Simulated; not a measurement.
All numbers below come from DFT PBE, scalar-relativistic, plane waves, PAW. All cells share a 420 eV cutoff and Γ-centred k meshes spaced at most about 0.3 Å⁻¹ (about 0.25 or finer for metals, 2π included). No spin polarisation.

All energies are static (0 K, no zero-point motion).

Two forms of BiO4 were relaxed alike.

A.

```
Bi O
1.0
     4.67005    0.00000    0.00000
     0.00000    4.67005    0.00000
     0.00000    0.00000    3.37171
Bi O
1 4
Cartesian
  2.3350 2.3350 1.6859
  0.5276 1.8869 0.0000
  4.1424 2.7831 0.0000
  2.7831 0.5276 0.0000
  1.8869 4.1424 0.0000
```

B.

```
Bi O
1.0
     5.00403    0.00000    0.00000
     0.00000    5.00403    0.00000
     0.00000    0.00000    6.28529
Bi O
2 8
Direct
  0.50000 0.50000 0.00000
  0.00000 0.00000 0.00000
  0.59817 0.90183 0.21123
  0.90183 0.40183 0.21123
  0.09817 0.40183 0.78877
  0.90183 0.59817 0.78877
  0.59817 0.09817 0.78877
  0.40183 0.90183 0.78877
  0.40183 0.09817 0.21123
  0.09817 0.59817 0.21123
```

Question: Which form is favoured at zero pressure, and by what margin per atom?

Answer: B is lower, by 86 meV/atom. A has space group P4/m (No. 83), 14.7 Å³/atom and no gap on its mesh; B has space group P4/nbm (No. 125), 15.7 Å³/atom and no gap. A and B both hold O–O pairs. In A, around Bi lie 8 O at 2.51 Å; O is surrounded by 1 O at 1.38 Å and 2 Bi at 2.51 Å. In B, around Bi lie 8 O at 2.46 Å; O has 1 O at 1.39 Å and 2 Bi at 2.46 Å. Both come from invented guesses. The lowest form computed isn't among them: it has space group I4/mmm (No. 139), 14.1 Å³/atom and lies 10 meV/atom below the best shown.

Weakly bound directions are ill-defined at this level, which has no dispersion term (P4/nbm), and this can change margins and order among such cells. These runs have no spin–orbit coupling, which can matter for Bi. In P4/m an odd number of electrons in the primitive cell allows no gap without spin; a larger cell or a magnetic state could open one. A magnetic state wasn't ruled out in cells without spin, among them P4/m. Cells relaxed within their symmetry can be saddle points. Some structure types and database cells were kept out of the candidates from the start, so a known form may be missing.
